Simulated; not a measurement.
Input

```yaml
crystal:
  lattice:
    - [2.5187995817, 0.0, 0.0]
    - [0.0, 2.5187995817, 0.0]
    - [0.0, 0.0, 2.5187995817]
  atoms:
    - { symbol: Ir, position: [0.0, 0.0, 0.0] }
hamiltonian:
  xc: r2scan
  pseudopotentials:
    kind: paw
    paw:
      Ir: "pseudopotentials/Ir.paw"
basis:
  ecutwfc: 500
  fft_grid_basis: typed
kpoints:
  mp_grid: { grid: [14, 14, 14], shift: [0, 0, 0] }
magnetization:
  spin_polarized: false
scf:
  occupations: { method: fermi_dirac, width: 0.1 }
  lower_state_search: "off"
output:
  stress: true
```

Terminal output

```
Engine: dft, x86_64-unknown-linux-gnu
Pseudopotentials: kind: paw
Pseudopotential: Ir, paw, valence charge 17, recommended cutoff 500 eV (meta_gga) 
Functional definition: r2SCAN
  parameter k0 = 0.174
  parameter k1 = 0.065
  parameter a1 = 4.9479
  exchange = r2scan_x(k0 = k0, k1 = k1, a1 = a1)
  correlation = r2scan_c
Crystal: 1 atoms, lattice volume = 15.980 Å³
Basis set: ecut = 500 eV, 437 PW (Γ), exchange–correlation on 80×80×80 points (64 copies of the dense FFT grid, shifted against one another)
Bands: 13, of which v1, the nominal top of the filled ones, is band 9 counted from 1 (8 counted from 0)
Symmetry: 48 space group operations
Space group: Pm-3m (ITA 221), of the structure as read, at distance tolerance 2.5e-5 Å
k-points: 120 of 2744
Non-local potential: Ir, projectors of the file, l = 0: 3, l = 1: 2, l = 2: 2, l = 3: 1
PAW form: soft (Blöchl's): semilocal exchange-correlation on the pseudo side does not see the compensation charge
PAW frozen core: Ir, regenerated for the run's functional (the file was generated under x = pbe(κ = 0.804, μ = 0.2195149727645171), c = pbe(β = 0.06672455060314922))
PAW one-centre angular grid: Ir, 590 points (default); XC on 160 Gauss nodes
Initial density: superposition of atomic densities (neutral atoms: chi_scale 0, normalization atom), corrected by the library's trained network
Initial wavefunctions: pseudopotential atomic-orbital guess
Functional: x = r2scan, c = r2scan; τ floored in thin density (d = 2e-4 eV/Å³)
SCF iter   1: F=-11947.696626 eV  HF=-11947.671447 eV  |F-HF|=2.52e-2  |Δ(HF+E_count)|=         —  Δρ=1.10e-2  dr2=1.20e-2  dr2_τ=3.11e-2  ethr=1.77e-3  ⟨swp⟩=5.0  Hψ=9604  notcnv=0
SCF iter   2: F=-11947.697969 eV  HF=-11947.700247 eV  |F-HF|=2.28e-3  |Δ(HF+E_count)|=   2.88e-2  Δρ=7.19e-3  dr2=6.21e-3  dr2_τ=3.41e-4  ethr=7.07e-5  ⟨swp⟩=2.2  Hψ=3436  notcnv=0  defer=15
SCF iter   3: F=-11947.699146 eV  HF=-11947.699654 eV  |F-HF|=5.08e-4  |Δ(HF+E_count)|=   5.93e-4  Δρ=2.11e-3  dr2=7.05e-4  dr2_τ=1.57e-4  ethr=3.65e-5  ⟨swp⟩=2.0  Hψ=2836  notcnv=0  defer=15
SCF iter   4: F=-11947.699437 eV  HF=-11947.699435 eV  |F-HF|=2.06e-6  |Δ(HF+E_count)|=   2.19e-4  Δρ=1.58e-4  dr2=2.51e-6  dr2_τ=7.88e-6  ethr=4.14e-6  ⟨swp⟩=2.2  Hψ=2688  notcnv=0  defer=15
SCF iter   5: F=-11947.699436 eV  HF=-11947.699435 eV  |F-HF|=4.12e-7  |Δ(HF+E_count)|=   8.79e-8  Δρ=4.80e-5  dr2=1.41e-7  dr2_τ=4.61e-8  ethr=1.48e-8  ⟨swp⟩=2.5  Hψ=2519  notcnv=0  defer=15
SCF iter   6: F=-11947.699436 eV  HF=-11947.699436 eV  |F-HF|=1.30e-9  |Δ(HF+E_count)|=   4.55e-7  Δρ=1.28e-5  dr2=2.60e-8  dr2_τ=1.78e-9  ethr=5.88e-10  ⟨swp⟩=4.1  Hψ=4651  notcnv=0
SCF 1 converged in 6 iterations: F = -11947.699436 eV  dr2 = 2.60e-8
SCF converged after 6 iterations
Free energy (F): -11947.699436 eV
Harris-Foulkes:  -11947.699436 eV  (|F-HF|=1.30e-9)
Internal energy: -11947.658975 eV  (E = F + TS)
E sigma→0 (E₀):  -11947.679205 eV
Entropy (-TS):   -0.040461 eV (-40.461 meV/atom)
Fermi energy:    21.771594 eV
--- Per-component energies (eV) ---
  E_band       = -154.744230
  E_kinetic    = 624.488208
  E_local      = -1295.054209  (includes V_loc(G=0)·N_el)
  E_nonlocal   = 76.243881
  E_hartree    = 496.249483
  E_xc         = -254.907007
  E_vxc        = -332.748084  (∫ρ·V_xc dr)
  E_paw        = -9250.506531  (= ΣΔE_a)
  E_vpaw       = -240.904122  (= ΣTr[D̂ρ^β])
  E_aug_tail   = -0.000011  (compensation charges beyond the density's cutoff)
  E_vtau       = 20.736924  (kinetic-family band-sum trace: ∫τ·v_τ [+ j·A + Jᵃ·Aᵃ] dr)
  E_ewald      = -2343.855894
  E_core_change = -0.316894  (= ΣΔE_core)
  E_smearing   = -0.040461  (= −TS)
  E_closure    = 0.000000  (closes the sum)
  Σ components = -11947.699436   (vs F -11947.699436, Δ=0.00e0)
--- Stress (GPa, compression-positive) ---
       11.466317       0.000000       0.000000
        0.000000      11.466317       0.000000
        0.000000       0.000000      11.466317
  P = ⅓ Tr σ = 11.4663 GPa (114.663 kbar)
```

Launched by

```sh
dft run input.yaml --threads 1 --pin off --max-ram 3584MiB --backend cpu --events-out ev --progress --plain --runs-dir out
```

On 1 thread of Intel(R) Xeon(R) Platinum 8259CL CPU @ 2.50GHz (Skylake/Cascade Lake) (shared host) this took about 5.4 s of wall time and 4.9 s of CPU time.
